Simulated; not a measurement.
**Cu2PbS4: a bulk modulus from differences**

It was reached by relaxing an invented guess, and it needn't be the stable form of this composition.

Level of theory: DFT PBE, scalar-relativistic, plane waves, PAW. Plane waves to 420 eV, a 6×6×6 mesh through Γ for the 7-atom cell and 0.10 eV Gaussian smearing; no spin polarisation.

```cif
data_structure
_symmetry_space_group_name_H-M 'P-42m'
_symmetry_Int_Tables_number 111
_cell_length_a 5.2513
_cell_length_b 5.2513
_cell_length_c 5.6566
_cell_angle_alpha 90.000
_cell_angle_beta 90.000
_cell_angle_gamma 90.000
_cell_volume 155.99
loop_
_atom_site_label
_atom_site_type_symbol
_atom_site_symmetry_multiplicity
_atom_site_Wyckoff_symbol
_atom_site_fract_x
_atom_site_fract_y
_atom_site_fract_z
_atom_site_occupancy
Cu1 Cu 2 e 0.50000 0.00000 0.00000 1
Pb1 Pb 1 c 0.00000 0.00000 0.50000 1
S1 S 4 n 0.72010 0.72010 0.22617 1
```

The cell was set to several volumes, with shape and atoms relaxed at each where symmetry leaves them free. Pressure is positive in compression, and energies count from the lowest row. No row has a gap on its mesh.

```csv
row,V (Å³/atom),P (GPa),ΔE (meV/atom)
1,19.610,5.86,42.6
2,20.278,4.00,22.3
3,20.947,?,?
4,21.615,1.08,1.9
5,22.284,-0.04,0.0
6,22.952,-0.93,2.3
7,23.621,-1.48,7.2
8,24.512,-2.36,18.1
```

Question: Find B = −V·ΔP/ΔV from rows 4 and 6 and from rows 1 and 2, and from the two its slope B′ and its value B0 at zero pressure.

Answer: Rows 4 and 6 give −(21.615 + 22.952)/2 × (-0.93 − (1.08))/(22.952 − 21.615) = 33.5 GPa at a mean pressure of 0.08 GPa. Rows 1 and 2 give −(19.610 + 20.278)/2 × (4.00 − (5.86))/(20.278 − 19.610) = 55.5 GPa at a mean pressure of 4.93 GPa. So B′ = (55.5 − 33.5)/(4.93 − (0.08)) = 4.54 and B0 = 33.5 − 4.54 × (0.08) = 33.1 GPa. A third-order Birch–Murnaghan fit to all the energies gives B0 = 31.9 GPa and B′ = 6.1.

Question: Estimate the pressure and energy of row 3.

Answer: From row 5, V0 = 22.284 × (1 + (-0.04)/33.1) = 22.257 Å³/atom. Murnaghan's form P = (B0/B′)·[(V0/V)^B′ − 1] gives (33.1/4.54) × [(22.257/20.947)^4.54 − 1] = 2.31 GPa; the computed pressure is 2.43 GPa, so the estimate is off by -0.12 GPa. The work of compression from row 4, with the mean of the two pressures, gives ΔE = 1.9 + (2.31 + 1.08)/2 × (21.615 − 20.947)/160.2 × 1000 = 9.0 meV/atom (1 eV/Å³ = 160.2 GPa); the computed value is 9.0 meV/atom.

Spin–orbit coupling, which can matter for Pb, is left out. No Hubbard U is applied to the 3d shell of Cu. All volumes keep the k mesh of the relaxed cell. A later test with randomly moved atoms came back to the same energy, though modes that don't fit the test's cell weren't probed.

Wall-clock times with 7 atoms in the input, where recorded: PBE fixed-volume relaxation (7 runs), 47 s to 1.8 min each; PBE cell relaxation (2 runs), 21 to 99 s each. They ran on one thread of AMD EPYC 9R45 (Zen 5). Launch command: `dft run input.yaml --threads 1 --pin off --max-ram 2560MiB --backend cpu --events-out ev --progress --plain --runs-dir out`. The times give a sense of scale, and aren't a controlled comparison. The hosts were shared, and the program was a development build.
